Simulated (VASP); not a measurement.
# PbO in VASP: how settings move the PBE single point, part 2 of 2

The system is PbO (CsCl type), a generated structure that needn't be the ground state.

VASP 6.6.1, plane waves, PAW; reference level PBE.

### Step 5. Variant 3

INCAR reads:

```
SIGMA = 0.020000
EDIFF = 1.00e-07
GGA = PE
PREC = Accurate
IBRION = -1
ISIF = 2
ISMEAR = -1
NSW = 0
LASPH = .TRUE.
LCHARG = .FALSE.
LWAVE = .FALSE.
LREAL = .FALSE.
NBANDS = 50
ENCUT = 700
NELM = 54
```

KPOINTS reads:

```
KPOINTS created by Atomic Simulation Environment
0
Gamma
8 8 8
0 0 0
```

POSCAR reads:

```
Pb O
 1.0000000000000000
     3.2385079609999998    0.0000000000000000    0.0000000000000000
     0.0000000000000000    3.2385079609999998    0.0000000000000000
     0.0000000000000000    0.0000000000000000    3.2385079609999998
 Pb  O
   1   1
Cartesian
  0.0000000000000000  0.0000000000000000  0.0000000000000000
  1.6192539804999999  1.6192539804999999  1.6192539804999999
```

Command:

```sh
$ mpirun -np 1 vasp_std
```

Standard output, without the iteration lines:

```text
POSCAR found type information on POSCAR PbO
 POSCAR found :  2 types and       2 ions
 LDA part: xc-table for (Slater+PW92), standard interpolation
 POSCAR, INCAR and KPOINTS ok, starting setup
 FFT: planning ... GRIDC
 FFT: planning ... GRID_SOFT
 FFT: planning ... GRID
 WAVECAR not read
 entering main loop
```

OSZICAR:

```text
N       E                     dE             d eps       ncg     rms          rms(c)
DAV:   1     0.226926131466E+03    0.22693E+03   -0.86405E+03  4082   0.599E+02
DAV:   2     0.177316490839E+02   -0.20919E+03   -0.18081E+03  3652   0.201E+02
DAV:   3    -0.112537706969E+02   -0.28985E+02   -0.28151E+02  4116   0.597E+01
DAV:   4    -0.120506271313E+02   -0.79686E+00   -0.79560E+00  4132   0.949E+00
DAV:   5    -0.120565111959E+02   -0.58841E-02   -0.58833E-02  4164   0.848E-01    0.857E+00
DAV:   6    -0.102120674178E+02    0.18444E+01   -0.93749E+00  4960   0.928E+00    0.575E+00
DAV:   7    -0.979568973102E+01    0.41638E+00   -0.16576E+00  4578   0.352E+00    0.136E+00
DAV:   8    -0.983310723327E+01   -0.37418E-01   -0.47907E-01  4634   0.326E+00    0.138E+00
DAV:   9    -0.975303203414E+01    0.80075E-01   -0.18082E-01  4778   0.177E+00    0.160E-01
DAV:  10    -0.975439950876E+01   -0.13675E-02   -0.67363E-03  4410   0.296E-01    0.174E-01
DAV:  11    -0.975340891568E+01    0.99059E-03   -0.29469E-03  5258   0.234E-01    0.229E-02
DAV:  12    -0.975341390954E+01   -0.49939E-05   -0.76290E-05  4066   0.300E-02    0.390E-03
DAV:  13    -0.975341432840E+01   -0.41886E-06   -0.98356E-07  4230   0.318E-03    0.180E-03
DAV:  14    -0.975341434438E+01   -0.15985E-07   -0.28810E-07  3992   0.245E-03
   1 F= -.97534143E+01 E0= -.97534139E+01  d E =-.847537E-06
```

Parts of OUTCAR:

```text
k-points           NKPTS =     35   k-points in BZ     NKDIM =     35   number of bands    NBANDS=     50

   NELECT =      20.0000    total number of electrons

   dimension x,y,z NGX =    28 NGY =   28 NGZ =   28
   dimension x,y,z NGXF=    56 NGYF=   56 NGZF=   56

  energy-cutoff  :      700.00
  volume of cell :       33.97
      direct lattice vectors                 reciprocal lattice vectors
     3.238507961  0.000000000  0.000000000     0.308784172  0.000000000  0.000000000
     0.000000000  3.238507961  0.000000000     0.000000000  0.308784172  0.000000000
     0.000000000  0.000000000  3.238507961     0.000000000  0.000000000  0.308784172

 k-points in reciprocal lattice and weights: KPOINTS created by Atomic Simulation Env
   0.00000000  0.00000000  0.00000000       0.002
   0.12500000  0.00000000  0.00000000       0.012
   0.25000000  0.00000000  0.00000000       0.012
   0.37500000  0.00000000  0.00000000       0.012
   0.50000000  0.00000000  0.00000000       0.006
   0.12500000  0.12500000  0.00000000       0.023
   0.25000000  0.12500000  0.00000000       0.047
   0.37500000  0.12500000  0.00000000       0.047
[... 27 more k-points ...]

 E-fermi :   6.6254

 k-point     1 :       0.0000    0.0000    0.0000
  band No.  band energies     occupation
      1     -10.3548      2.00000
      2     -10.2539      2.00000
      3     -10.2539      2.00000
      4      -9.6499      2.00000
      5      -9.6499      2.00000
      6      -9.6499      2.00000
      7      -1.8048      2.00000
      8       4.9456      2.00000
      9       4.9456      2.00000
     10       4.9456      2.00000
     11      14.7657      0.00000
     12      14.7657      0.00000
     13      14.7657      0.00000
     14      16.1268      0.00000
     15      16.1268      0.00000
     16      22.9605      0.00000
     17      25.1211      0.00000
     18      25.1211      0.00000
     19      25.1211      0.00000
     20      29.1435      0.00000
     21      29.1435      0.00000
     22      29.1435      0.00000
     23      29.1883      0.00000
     24      29.1883      0.00000
     25      31.6853      0.00000
     26      31.6853      0.00000
     27      31.6853      0.00000
     28      33.6421      0.00000
     29      41.4152      0.00000
     30      42.9564      0.00000
     31      42.9564      0.00000
     32      42.9564      0.00000
     33      46.7627      0.00000
     34      46.7627      0.00000
     35      46.7627      0.00000
     36      51.2448      0.00000
     37      51.2448      0.00000
     38      51.2448      0.00000
     39      54.0716      0.00000
     40      54.0716      0.00000
     41      54.0716      0.00000
     42      54.6540      0.00000
     43      54.8401      0.00000
     44      54.8401      0.00000
     45      57.8476      0.00000
     46      64.6656      0.00000
     47      64.6657      0.00000
     48      64.6714      0.00000
     49      64.7443      0.00000
     50      64.7466      0.00000

[... the tables of k-points 2 to 35 left out ...]

  Total       -0.4359469     -0.4359469     -0.4359469     -0.0000000     -0.0000000      0.0000000
  in kB      -20.5640787    -20.5640787    -20.5640787     -0.0000000     -0.0000000      0.0000000
  external PRESSURE =     -20.5640787 kB  Pullay stress =       0.0000000 kB

 POSITION                                       TOTAL-FORCE (eV/Angst)
 -----------------------------------------------------------------------------------
      0.00000      0.00000      0.00000         0.000000      0.000000      0.000000
      1.61925      1.61925      1.61925         0.000000      0.000000      0.000000
 -----------------------------------------------------------------------------------
    total drift:                               -0.000000      0.000000      0.000000

  FREE ENERGIE OF THE ION-ELECTRON SYSTEM (eV)
  ---------------------------------------------------
  free  energy   TOTEN  =        -9.7534143444 eV

  energy  without entropy=       -9.7534134968  energy(sigma->0) =       -9.75341392
```

Wall time 27 s (1 MPI rank of Intel Xeon 6975P-C, shared host); peak memory 0.2 GiB.

Changed: NBANDS = 50, ENCUT = 700, NELM = 54. VASP runs to the end. Against the reference the energy moves by -1.6 meV/atom.

### Step 6. Side by side

This closing draws on all 2 parts.

| run | changed | ending | energy change (meV/atom) | pressure (GPa) | gap on the mesh (eV; negative: overlap) | electronic steps | time | usable |
| --- | --- | --- | --- | --- | --- | --- | --- | --- |
| ref. | – | converged | 0 | -2.0 | 0.37 | 15 | 6.2 s | yes |
| 1 | METAGGA = M06L, shifted mesh | not converged | – | – | – | 120 | 2.2 min | no |
| 2 | METAGGA = RSCAN, PREC = Low | converged | – | -5.3 | 0.38 | 16 | 17 s | no |
| 3 | NBANDS = 50, ENCUT = 700, NELM = 54 | converged | -1.6 | -2.1 | 0.37 | 14 | 27 s | yes |

**Reading.** Of 3 altered inputs, 1 gave no result, 1 ended normally on a faulty or unsound input, 1 gave usable results. «NBANDS = 50, ENCUT = 700, NELM = 54» moves the energy by -1.6 meV/atom.
